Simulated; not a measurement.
# CeH2, relaxed from a ThH2-type start to space group Fm-3m (read at 0.02 Å)

Method: PBEsol, scalar-relativistic; collinear spin; PAW, 420 eV, 10×10×10 k-mesh, Gaussian smearing of 0.05 eV. The datasets are the program's generated set soft_2.

```
CELL_PARAMETERS angstrom
-1.90005 1.90005 2.68672
1.90005 -1.90005 2.68672
1.90005 1.90005 -2.68672
ATOMIC_POSITIONS crystal
Ce 0.00000 0.00000 0.00000
H 0.75000 0.25000 0.50000
H 0.25000 0.75000 0.50000
```

The start was a prototype's sites filled with these elements; the Crystallography Open Database holds the compound in this structure.

Magnetic state: ferromagnetic, site spin moments Ce 0.49 μB.

Question: Which orbitals carry the states at the Fermi level, and how many states are there?

Answer: Within 0.1 eV of it: Ce 4f 93 % (shares among the projected shells). The Fermi level sits on a steep edge: the density of states is 3.0, 7.3 and 19.4 states/eV per cell at −0.1, 0 and +0.1 eV.

Density of states (tetrahedra, averaged over 0.4 eV; states/eV per cell of 3 atoms; energy in eV from the Fermi level; projections on Löwdin-orthogonalised atomic orbitals, summed over sites):

```csv
E,total,Ce 4f up,Ce 4f down,Ce 5d up,Ce 5d down,H 1s
-6.85,0.0,0.0,0.0,0.0,0.0,0.0
-6.45,0.1,0.0,0.0,0.0,0.0,0.0
-6.05,0.1,0.0,0.0,0.0,0.0,0.0
-5.65,0.3,0.0,0.0,0.0,0.0,0.1
-5.25,1.0,0.0,0.0,0.2,0.2,0.4
-4.85,1.7,0.0,0.0,0.4,0.4,0.8
-4.45,1.6,0.0,0.0,0.3,0.3,0.7
-4.05,0.9,0.0,0.0,0.2,0.2,0.5
-3.65,1.9,0.1,0.1,0.3,0.3,1.0
-3.25,1.7,0.1,0.1,0.2,0.2,1.0
-2.85,0.7,0.0,0.0,0.0,0.0,0.4
-2.45,0.1,0.0,0.0,0.0,0.0,0.1
-2.05,0.0,0.0,0.0,0.0,0.0,0.0
-1.65,0.2,0.0,0.0,0.1,0.1,0.0
-1.25,0.4,0.0,0.0,0.2,0.2,0.0
-0.85,0.9,0.1,0.0,0.4,0.3,0.0
-0.45,1.4,0.4,0.1,0.4,0.4,0.0
-0.05,7.9,6.7,0.4,0.3,0.3,0.0
0.35,17.5,8.7,8.0,0.3,0.3,0.1
0.75,9.3,0.8,7.5,0.5,0.4,0.1
1.15,1.7,0.1,0.6,0.5,0.5,0.0
1.55,1.4,0.1,0.2,0.6,0.6,0.0
1.95,0.9,0.0,0.1,0.4,0.4,0.0
2.35,0.9,0.0,0.0,0.4,0.4,0.0
2.75,1.4,0.0,0.1,0.6,0.6,0.0
3.15,1.2,0.0,0.0,0.5,0.6,0.0
3.55,1.0,0.0,0.0,0.4,0.4,0.0
3.95,1.1,0.0,0.0,0.5,0.5,0.0
4.35,1.2,0.0,0.0,0.6,0.5,0.1
4.75,1.6,0.0,0.0,0.7,0.7,0.1
5.15,1.6,0.0,0.0,0.7,0.7,0.1
5.55,1.6,0.0,0.0,0.6,0.6,0.2
5.95,1.7,0.0,0.0,0.4,0.5,0.2
```

Spin–orbit coupling, which matters for such heavy elements, is left out. The run wasn't fully tested for a lower electronic state. Site moments are of spin, integrated over atomic spheres. Only parallel moments were tried, so the real magnetic order may be another.

The open shells may stand above their lowest state, and forces and pressures are less sure for it. The relaxed cell is 11 % smaller in volume than the cell of this structure in the Crystallography Open Database (14.56 Å³/atom, 1963).

Cost: the run behind this (3 atoms in its input, 2 SCF iterations) took 14 s of wall time on 4 threads (processor not recorded). The command was `dft run input.yaml --threads 4 --pin off --max-ram 4096MiB --backend cpu --events-out ev --progress --plain --runs-dir out`. The program was a development build.
